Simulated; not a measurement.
Method: DFT PBE, scalar-relativistic, plane waves, PAW. Settings: cutoff 420 eV, Γ-centred meshes spaced at most about 0.3 Å⁻¹, and about 0.25 Å⁻¹ or finer for metals (2π included), Gaussian smearing. No spin polarisation.

Each guess is relaxed in cell and atoms at zero pressure, on a coarse mesh first where it starts far from rest and then on a converged one. The steps can't lower the symmetry of the start, but it can rise. Energies are static (0 K, no zero-point motion).

Two unrelaxed guesses for Si3BTe2:

Guess 1.

```
Si B Te
1.0
     3.98787    0.00000    0.00000
     0.00000    3.98787    0.00000
     0.00000    0.00000    6.63357
Si B Te
3 1 2
Cartesian
  0.0000 0.0000 0.0000
  1.9939 0.0000 4.4818
  0.0000 1.9939 2.1517
  1.9939 1.9939 0.0000
  1.9939 0.0000 1.7721
  0.0000 1.9939 4.8615
```

Guess 2.

```
Si B Te
1.0
     6.29208    0.00000    0.00000
    -3.14604    5.44910    0.00000
     0.00000    0.00000    3.48905
Si B Te
3 1 2
Direct
  0.50000 0.00000 0.50000
  0.50000 0.50000 0.50000
  0.00000 0.50000 0.50000
  0.00000 0.00000 0.00000
  0.33333 0.66667 0.00000
  0.66667 0.33333 0.00000
```

Question: Where do they end, and which end is lower?

Answer: Guess 1 ends lower, by 0.71 eV/atom. Guess 1: P-4m2 at 17.6 Å³/atom → P-4m2 at 19.5 Å³/atom; Guess 2: P6/mmm at 19.9 Å³/atom → P6/mmm at 21.7 Å³/atom. Counting all near atoms (for each partner element, those within 1.25 times its shortest distance or 1.15 times the sum of covalent radii, where it is the nearest in units of that sum or under 1.3; a plus sign parts groups by distance over the sum of covalent radii; the shortest distance is added where it exceeds 1.18 times the sum of covalent radii), the end of guess 1 has Si 8, B 8 from 2.4 Å, Te 8 and the end of guess 2 has Si 8, B 6 from 3.0 Å, Te 3+6. The end of guess 1 holds Si–Si nets (shortest 2.40 Å); the end of guess 2 holds Te–Te nets (shortest 2.96 Å). End of guess 1. Conventional cell: a = 3.349 Å, c = 10.405 Å. Si on a site of symmetry -4m2 has 4 B at 2.37 Å and 4 Si at 2.40 Å; B has 8 Si at 2.37–2.40 Å; Te is surrounded by 4 Si at 2.89 Å; 1 more site not described. End of guess 2. Conventional cell: a = 5.119 Å, c = 5.728 Å. Around Si lie 4 Si at 2.56 Å and 4 Te at 3.22 Å; B has 6 Te at 2.96 Å; around Te lie 3 Te at 2.96 Å, 3 B at 2.96 Å and 6 Si at 3.22 Å.

Cells without such a test can be saddle points. Shaken at random and relaxed again, the end of guess 1 falls into a cell with space group Pmm2 (No. 25), 0.45 eV/atom lower and the lowest form computed, so it is a saddle point or a shallow minimum. Even the lowest of the cells shown lies +0.50 eV/atom against the elements. Weakly bound directions are ill-defined at this level, which has no dispersion term (P-4m2, P6/mmm), and this can change margins and order among such cells. These runs have no spin–orbit coupling, which can matter for Te. In P-4m2, P6/mmm an odd number of electrons in the primitive cell allows no gap without spin; a larger cell or a magnetic state could open one. Some candidate types were left out of the draw beforehand, so a known form may be missing.
